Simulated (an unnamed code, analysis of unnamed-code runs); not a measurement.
**Does Rb_Sr go to the (111) surface of SrCl2?**

Question: does neutral Rb_Sr prefer the (111) surface of SrCl2 or the inside, and by how much? The same defect is put at one site in each of several layers from the top towards the middle of one slab. Model: a cell of 36 host atoms with 1 Sr taken out and 1 Rb put in.

Program: the unnamed code. Level of theory: plane-wave PAW DFT, PBE and LDA; a slab with vacuum, neutral defects. Results are calculated unless marked as measured.

## 1. The structure

The cell holds 36 atoms: 11 Sr, 24 Cl and 1 Rb. Cell: a = 9.899 Å, b = 9.899 Å, c = 23.000 Å, α = 90.0°, β = 90.0°, γ = 60.0°. It derives from SrCl2 (space group Fm-3m), repeated 2×2×1. Vacuum lies along c. Nearest the centre at fractional (0.501, 0.499, 0.677): Rb28 at 0.00 Å, Cl26 at 3.03 Å, Cl35 at 3.03 Å, Cl17 at 3.03 Å, Cl32 at 3.03 Å, Cl15 at 3.07 Å, Cl6 at 3.07 Å, Cl24 at 3.07 Å.

Structure file:

```xyz
36
Lattice="9.8988 0.0000 0.0000 4.9494 8.5726 0.0000 0.0000 0.0000 23.0000" Properties=species:S:1:pos:R:3
Sr    0.0038   -0.0145   15.5761
Sr    4.9534    2.8435    7.4401
Sr    2.4795    1.4163   11.5103
Cl    2.4816    1.4156    8.4582
Cl    0.0051   -0.0122   12.5414
Cl    4.9567    2.8440   16.7066
Cl    4.9539    2.8454   10.4788
Cl    2.4815    1.4154   14.5604
Cl    0.0041   -0.0129    6.3175
Sr    2.4796    4.2712   15.5782
Sr    7.4303    7.1288    7.4443
Sr    4.9527    5.7035   11.5083
Cl    4.9519    5.6999    8.4583
Cl    2.4800    4.2718   12.5413
Cl    7.4307    7.1302   16.7024
Cl    7.4284    7.1295   10.4768
Cl    4.9534    5.7015   14.5596
Cl    2.4786    4.2726    6.3122
Sr    4.9557   -0.0124   15.5783
Sr    9.9046    2.8461    7.4430
Sr    7.4284    1.4195   11.5112
Cl    7.4270    1.4175    8.4593
Cl    4.9552   -0.0133   12.5401
Cl    9.9040    2.8434   16.7029
Cl    9.9045    2.8453   10.4763
Cl    7.4286    1.4152   14.5615
Cl    4.9557   -0.0153    6.3134
Rb    7.4297    4.2736   15.5776
Sr   12.3791    7.1325    7.4414
Sr    9.9051    5.7021   11.5121
Cl    9.9063    5.7021    8.4594
Cl    7.4303    4.2752   12.5429
Cl   12.3795    7.1301   16.7060
Cl   12.3797    7.1317   10.4785
Cl    9.9060    5.7017   14.5603
Cl    7.4294    4.2748    6.3174
```

The cell's shortest repeat is 9.9 Å.

## 2. The clean slab

The slab is cut stoichiometric, symmetric and without a dipole, at the in-plane lattice of the database's bulk structure, and all its atoms relax. Miller indices refer to pymatgen's conventional standard cell, whose axes can be ordered otherwise than in the space-group symbol.

Input file slab/input.yaml:

```yaml
crystal:
  lattice:
    - [4.94939, 0.0, 0.0]
    - [2.474695, 4.286298, 0.0]
    - [0.0, 0.0, 23.0]
  atoms:
    - { symbol: Sr, position: [0.0, 0.0, 0.6757026] }
    - { symbol: Sr, position: [0.6666667, 0.6666667, 0.3242974] }
    - { symbol: Sr, position: [0.3333333, 0.3333333, 0.5] }
    - { symbol: Cl, position: [0.3333333, 0.3333333, 0.368223] }
    - { symbol: Cl, position: [0.0, 0.0, 0.5439257] }
    - { symbol: Cl, position: [0.6666667, 0.6666667, 0.7196283] }
    - { symbol: Cl, position: [0.6666667, 0.6666667, 0.4560743] }
    - { symbol: Cl, position: [0.3333333, 0.3333333, 0.631777] }
    - { symbol: Cl, position: [0.0, 0.0, 0.2803717] }
basis:
  ecutwfc: 420
  xc_grid: 2
hamiltonian:
  xc: pbe
kpoints:
  mp_grid: { grid: [4, 4, 1] }
scf:
  occupations: { method: fermi_dirac, width: 0.01 }
  max_iter: 80
relax:
  f_tol: 0.01
  max_steps: 100
  random_displacement: { amplitude: 0.03, seed: 6722 }
output:
  forces: true
  eigenvalues: true
```

Run with:

```
$ dft run input.yaml --threads 4 --pin off --max-ram 10362MiB --backend cpu --events-out ev --progress --plain --runs-dir out
```

Numbers of over 12 decimals in the logs are rounded to 6 here.

The log of the run:

```text
[... repeated set-up lines and file paths are left out, and long positions are rounded to six places ...]
The last accepted step is kept in <dir> (removed where the run ends without a failure and the disk answers)
Engine: dft, aarch64-unknown-linux-gnu
Pseudopotentials: kind: paw
Pseudopotential: Sr, paw, valence charge 10, recommended cutoff 420 eV (normal), Sr.paw
Pseudopotential: Cl, paw, valence charge 7, recommended cutoff 420 eV (normal), Cl.paw
Functional definition: PBE
  parameter kappa = 0.804
  parameter beta = 0.066725
  exchange = pbe_x(kappa = kappa, mu = beta*pi^2/3)
  correlation = pbe_c(beta = beta)
Crystal: 9 atoms, lattice volume = 487.935 Å³
Basis set: ecut = 420 eV, 9539 PW (Γ), exchange–correlation on 72×72×320 points (8 copies of the dense FFT grid, shifted against one another)
Bands: 45, of which v1, the nominal top of the filled ones, is band 36 counted from 1 (35 counted from 0)
Symmetry: 1 space group operations
k-points: 10 of 16 (time reversal used)
Non-local potential: Sr, projectors of the file, l = 0: 3, l = 1: 2, l = 2: 2
Non-local potential: Cl, projectors of the file, l = 0: 2, l = 1: 2, l = 2: 2
PAW form: soft (Blöchl's): semilocal exchange-correlation on the pseudo side does not see the compensation charge
PAW one-centre angular grid: Sr, 110 points (default); XC on 64 Gauss nodes
PAW one-centre angular grid: Cl, 110 points (default); XC on 64 Gauss nodes
Initial density: superposition of atomic densities (neutral atoms: chi_scale 0, normalization atom), corrected by the library's trained network
Initial wavefunctions: pseudopotential atomic-orbital guess
Functional: x = pbe(κ = 0.804, μ = 0.219515), c = pbe(β = 0.066725)
SCF iter   1: F=—  HF=-17131.721943 eV  |F-HF|=—  |Δ(HF+E_count)|=         —  Δρ=4.09e-4  dr2=1.73e-3  ethr=1.77e-3  ⟨swp⟩=16.6  Hψ=3171  notcnv=0
preconditioner: auto → Resta (q_TF=auto, 1.983 Å⁻¹)  ε∞=2.0  [insulator: Δε(μ)=5.071 eV  Ē_g=13.485 eV  σ=0.010 eV  W_gap=1.00  n_scr=68 (ndim 8)  ℏωp=13.7 eV  f_vac=0.469  D(μ)=0.00/eV (n_scr^D=0)  ε∞_Penn≈2.0  vacuum switching on, ρ_ref=1.3e-2 e/Å³]
SCF iter   2: F=—  HF=-17131.724381 eV  |F-HF|=—  |Δ(HF+E_count)|=   2.44e-3  Δρ=2.25e-4  dr2=3.64e-4  ethr=2.41e-6  ⟨swp⟩=4.4  Hψ=1426  notcnv=0  defer=24
SCF iter   3: F=—  HF=-17131.724686 eV  |F-HF|=—  |Δ(HF+E_count)|=   3.06e-4  Δρ=8.84e-5  dr2=3.48e-5  ethr=5.06e-7  ⟨swp⟩=3.0  Hψ=880  notcnv=0  defer=24
SCF iter   4: F=—  HF=-17131.724758 eV  |F-HF|=—  |Δ(HF+E_count)|=   7.18e-5  Δρ=2.58e-5  dr2=2.81e-6  ethr=4.84e-8  ⟨swp⟩=2.4  Hψ=710  notcnv=0  defer=24
iter 5 did not close the SCF: its close was put off for the readings that it lacked (scf_convergence_deferred on its scf_iter line)
[...]
SCF 1 converged in 8 iterations: F = -17131.724768 eV  dr2 = 3.72e-11
[...]
relax step   1: F+E_penalty+E_count = -17131.72476796 eV  Δ(F+E_penalty+E_count) = +0.000e0 eV  max|allowed force component| = 2.743e-1 eV/Å  Δτ_max = 0.0000 Å  (8 SCF iters, dr2 threshold 2.50e-6 eV, accepted)
[...]
relax step   2: F+E_penalty+E_count = -17131.75339777 eV  Δ(F+E_penalty+E_count) = -2.863e-2 eV  max|allowed force component| = 1.984e-1 eV/Å  Δτ_max = 0.1338 Å  (6 SCF iters, dr2 threshold 4.70e-6 eV, accepted)
[...]
relax step   4: F+E_penalty+E_count = -17131.76298087 eV  Δ(F+E_penalty+E_count) = -5.295e-4 eV  max|allowed force component| = 4.862e-3 eV/Å  Δτ_max = 0.0132 Å  (5 SCF iters, accepted)
SCF converged after 5 iterations
Free energy (F): -17131.762981 eV
Harris-Foulkes:  -17131.762981 eV  (|F-HF|=3.96e-9)
Internal energy: -17131.762981 eV  (E = F + TS)
E sigma→0 (E₀):  -17131.762981 eV
Fermi energy:    0.741585 eV
--- Per-component energies (eV) ---
  E_band       = -789.709272
  E_kinetic    = 1700.048082
  E_local      = -22858.390575  (includes V_loc(G=0)·N_el)
  E_nonlocal   = 775.881839
  E_hartree    = 10458.499608
  E_xc         = -1164.804483
  E_vxc        = -1220.730166  (∫ρ·V_xc dr)
  E_paw        = -12039.918023  (= ΣΔE_a)
  E_vpaw       = -103.513800  (= ΣTr[D̂ρ^β])
  E_aug_tail   = 0.000537  (compensation charges beyond the density's cutoff)
  E_ewald      = 5996.920036
  E_smearing   = -0.000000  (= −TS)
  E_closure    = 0.000000  (closes the sum)
  Σ components = -17131.762981   (vs F -17131.762981, Δ=0.00e0)
--- Forces (eV/Å), atoms counted from 1 ---
  atom   1  Sr     0.00021847    -0.00056348    -0.00022340
  atom   2  Sr     0.00092165    -0.00085834    -0.00181049
  atom   3  Sr     0.00067519    -0.00138389     0.00009697
  atom   4  Cl    -0.00018973     0.00068075    -0.00169329
  atom   5  Cl     0.00012179     0.00047833    -0.00323532
  atom   6  Cl    -0.00088174    -0.00037887     0.00139198
  atom   7  Cl     0.00022678     0.00118562     0.00486163
  atom   8  Cl     0.00029305     0.00099642     0.00215523
  atom   9  Cl    -0.00137058    -0.00015080    -0.00154758
  max |Σ_I F_I| component: 1.49e-5 eV/Å
--- Band table (eV; the first three rows and the last of 10) ---
  k-point 0: bands = ["-34.8768", "-34.8746", "-34.7589", "-17.0347", [... 37 left out ...] "4.6293", "4.6294", "4.7968", "4.7970"]
  k-point 1: bands = ["-34.8758", "-34.8737", "-34.7580", "-17.0165", [... 37 left out ...] "4.7054", "4.9523", "4.9796", "5.1482"]
  [... further k-points left out ...]
--- Relaxed structure (4 steps of the walk, 4 accepted, 0 SCFs on fresh bases) ---
  F+E_penalty+E_count = -17131.76298087 eV   max|allowed force component| = 4.862e-3 eV/Å
  atoms:
    - { symbol: Sr, position: [0.002582, -0.003017, 0.677225] }
    - { symbol: Sr, position: [0.669207, 0.663727, 0.323646] }
    - { symbol: Sr, position: [0.335763, 0.330347, 0.500415] }
    - { symbol: Cl, position: [0.335984, 0.330269, 0.367864] }
    - { symbol: Cl, position: [0.002533, -0.003107, 0.545293] }
    - { symbol: Cl, position: [0.669352, 0.663655, 0.726208] }
    - { symbol: Cl, position: [0.669223, 0.663524, 0.455532] }
    - { symbol: Cl, position: [0.335950, 0.330208, 0.632985] }
    - { symbol: Cl, position: [0.002765, -0.002984, 0.274663] }
```

The job ended after 26 s (4 threads of Arm Neoverse V1, shared host; peak memory 0.88 GiB).

The steps of the relaxation:

| step | energy less that of the first step (eV) | largest force component (eV/Å) |
| --- | --- | --- |
| 1 | 0.0000 | 0.2743 |
| 2 | -0.0286 | 0.1984 |
| 3 | -0.0377 | 0.0245 |
| 4 | -0.0382 | 0.0049 |

The atoms that moved most (Å, from the sites as typed, ahead of the random displacement, the mean shift of all atoms taken out):

| atom | dx | dy | dz | length |
| --- | --- | --- | --- | --- |
| Cl6 | 0.001 | 0.000 | 0.142 | 0.142 |
| Cl9 | 0.001 | 0.000 | -0.141 | 0.141 |
| Sr1 | 0.000 | 0.000 | 0.025 | 0.025 |
| Sr2 | 0.000 | 0.000 | -0.025 | 0.025 |
| Cl7 | 0.000 | 0.000 | -0.022 | 0.022 |
| Cl5 | 0.000 | 0.000 | 0.022 | 0.022 |
| Cl4 | 0.000 | 0.000 | -0.018 | 0.018 |
| Cl8 | 0.000 | 0.000 | 0.018 | 0.018 |

With the common shift taken out, atoms move by up to 0.14 Å from the bulk-cut sites, and by up to 0.14 Å along the normal.

On a dense mesh the slab's energy differs by under 1 meV an atom, so the sampling is kept; the layers are compared at one sampling, where most of this error should cancel, which was not tested.

## 3. Does the supercell reconstruct?

The clean supercell is relaxed from displaced atoms, since a reconstruction that only the larger cell allows would otherwise be counted to the defect.

Input file pristine.relax/input.yaml:

```yaml
crystal:
  lattice:
    - [9.89878, 0.0, 0.0]
    - [4.94939, 8.572596, 0.0]
    - [0.0, 0.0, 23.0]
  atoms:
    - { symbol: Sr, position: [0.00129076, -0.00150845, 0.67722526] }
    - { symbol: Sr, position: [0.33460347, 0.33186347, 0.32364612] }
    - { symbol: Sr, position: [0.16788172, 0.16517371, 0.50041491] }
    - { symbol: Cl, position: [0.16799192, 0.16513453, 0.36786355] }
[... 26 atom lines left out ...]
    - { symbol: Cl, position: [0.66799192, 0.66513453, 0.36786355] }
    - { symbol: Cl, position: [0.50126669, 0.4984463, 0.5452929] }
    - { symbol: Cl, position: [0.8346758, 0.83182737, 0.72620755] }
    - { symbol: Cl, position: [0.83461161, 0.83176177, 0.4555316] }
    - { symbol: Cl, position: [0.66797497, 0.66510396, 0.63298496] }
    - { symbol: Cl, position: [0.50138233, 0.49850808, 0.27466334] }
basis:
  ecutwfc: 420
  xc_grid: 2
hamiltonian:
  xc: pbe
kpoints:
  mp_grid: { grid: [2, 2, 1] }
scf:
  occupations: { method: fermi_dirac, width: 0.01 }
  max_iter: 100
output:
  forces: true
relax:
  f_tol: 0.015
  max_steps: 80
  random_displacement: { amplitude: 0.05, seed: 6731 }
```

The log of the run:

```text
[...]
Crystal: 36 atoms, lattice volume = 1951.740 Å³
Basis set: ecut = 420 eV, 38177 PW (Γ), exchange–correlation on 144×144×320 points (8 copies of the dense FFT grid, shifted against one another)
Bands: 180, of which v1, the nominal top of the filled ones, is band 144 counted from 1 (143 counted from 0)
Symmetry: 1 space group operations
k-points: 4
[...]
SCF iter   1: F=—  HF=-68526.926036 eV  |F-HF|=—  |Δ(HF+E_count)|=         —  Δρ=4.12e-4  dr2=5.43e-3  ethr=1.77e-3  ⟨swp⟩=17.2  Hψ=5229  notcnv=0  defer=18
[...]
SCF iter   6: F=-68526.943783 eV  HF=-68526.943783 eV  |F-HF|=5.09e-8  |Δ(HF+E_count)|=   7.67e-7  Δρ=1.71e-6  dr2=7.94e-8  ethr=1.87e-10  ⟨swp⟩=2.0  Hψ=2335  notcnv=0
SCF 1 converged in 6 iterations: F = -68526.943783 eV  dr2 = 7.94e-8
[...]
- { symbol: Cl, position: [0.334857, 0.331869, 0.455260] }
    - { symbol: Cl, position: [0.168501, 0.165059, 0.632725] }
    - { symbol: Cl, position: [0.001527, -0.001552, 0.274336] }
    - { symbol: Sr, position: [0.001737, 0.498187, 0.676974] }
    - { symbol: Sr, position: [0.335205, 0.831530, 0.323326] }
    - { symbol: Sr, position: [0.168041, 0.665272, 0.500024] }
    - { symbol: Cl, position: [0.168168, 0.664853, 0.367416] }
    - { symbol: Cl, position: [0.001747, 0.498255, 0.544934] }
[...]
- { symbol: Sr, position: [0.501720, -0.001493, 0.676979] }
    - { symbol: Sr, position: [0.834956, 0.331946, 0.323269] }
    - { symbol: Sr, position: [0.668012, 0.165533, 0.500147] }
[...]
- { symbol: Sr, position: [0.501668, 0.498469, 0.676947] }
    - { symbol: Sr, position: [0.834926, 0.831964, 0.323201] }
    - { symbol: Sr, position: [0.668432, 0.665100, 0.500188] }
[...]
- { symbol: Cl, position: [0.835103, 0.831687, 0.726009] }
    - { symbol: Cl, position: [0.835027, 0.831873, 0.455250] }
    - { symbol: Cl, position: [0.668539, 0.665053, 0.632719] }
    - { symbol: Cl, position: [0.501568, 0.498614, 0.274330] }
[key lines of the parts left out:]
SCF converged after 3 iterations
Free energy (F): -68527.051842 eV
Fermi energy:    0.740916 eV
```

It took 88 s on 4 threads; peak memory 5.9 GiB.

Atoms end at most 0.01 Å from the small cell's positions, so the small cell's structure is at least a local minimum.

(Continued in part 2 of 3.)

[Logs are printed without paths, hosts, clocks, repeated set-up lines and the standing remarks that a program may print on its own settings, such as how far it seeks lower states.]

[Hosts, paths, dates, database ids (printed as entryN), source tags and the programs' standing remarks are cut or masked in the printed files.]

[Maps of the electrostatic potential energy from the unnamed code leave out the sawtooth potential of an applied field or a dipole correction, so their vacuum need not be flat.]
